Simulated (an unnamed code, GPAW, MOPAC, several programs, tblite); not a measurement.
Many methods on one cell: NiSe2 (2H monolayer)

A free-standing 2H monolayer of NiSe2, relaxed with r2SCAN in the unnamed code, was computed with several methods. In-plane lattice: a = 3.538 Å, b = 3.538 Å, γ = 120.0°; thickness between the outer nuclei 2.52 Å. Around Ni lie 6 Se at 2.40 Å; around Se lie 3 Ni at 2.40 Å and 1 Se at 2.52 Å. No spin polarisation and no zero-point or thermal motion; the cell was built from a prototype and may be hypothetical.

```xyz
3
Lattice="3.5377 0.0000 0.0000 -1.7689 3.0638 0.0000 0.0000 0.0000 30.1219" Properties=species:S:1:pos:R:3 pbc="T T F"
Ni    0.0000    2.0425    9.0000
Se    1.7689    1.0213   10.2579
Se    1.7689    1.0213    7.7421
```
Periodic in the plane only; c spans the vacuum.

Gaps and times are for a single point on this cell. Times are rough, from shared hosts (Arm Neoverse V1), and each method has its own mesh and cell size. PM6 (MOPAC) and PM7 (MOPAC): levels, charges or heat of formation failed a check of plausibility, so no values are given. PM6 (MOPAC), PM7 (MOPAC), GFN1-xTB (tblite), GFN2-xTB (tblite) treat a cluster of cells at its zone centre, which samples few k points: where these miss a band edge, the gap comes out too large for that reason alone. Gaps from k meshes are read at a limited set of points (mesh, symmetry points, PBE's band edges), so each method's own least gap may be somewhat smaller. xTB and the PM methods were fitted mostly to molecules, and can miss a solid's gap by electronvolts. Minimal bases can be far off for gaps. The open d shell was run without spin, which may not be the ground state of these methods, hybrids least of all. d marks a direct gap, i an indirect one (no mark: not told apart), a dash a value that wasn't computed or didn't pass its checks.

| method | kind | gap (eV) | atoms computed | processor time |
| --- | --- | --- | --- | --- |
| GFN1-xTB (tblite) | tight binding | 0 | 27 | – |
| GFN2-xTB (tblite) | tight binding | 0 | 27 | – |
| PM6 (MOPAC) | semi-empirical | – | 27 | – |
| PM7 (MOPAC) | semi-empirical | – | 27 | – |
| light PBE (260 eV and a coarse mesh) | light plane-wave | overlap 0.61 | 3 | 6.1 s |
| PBE/single zeta (GPAW) | small basis | overlap 0.49 | 3 | – |
| PBE | semilocal | overlap 0.57 | 3 | 22 s |
| r2SCAN | semilocal | overlap 0.46 | 3 | 57 s |

With PBE and r2SCAN the bands overlap or touch, or nearly. Semilocal functionals can close a real gap, so this doesn't show a metal; small gaps of other methods may in turn close between the points read or with spin-orbit coupling, and the solid may be a semimetal.

The runs are scalar-relativistic, without spin-orbit coupling.
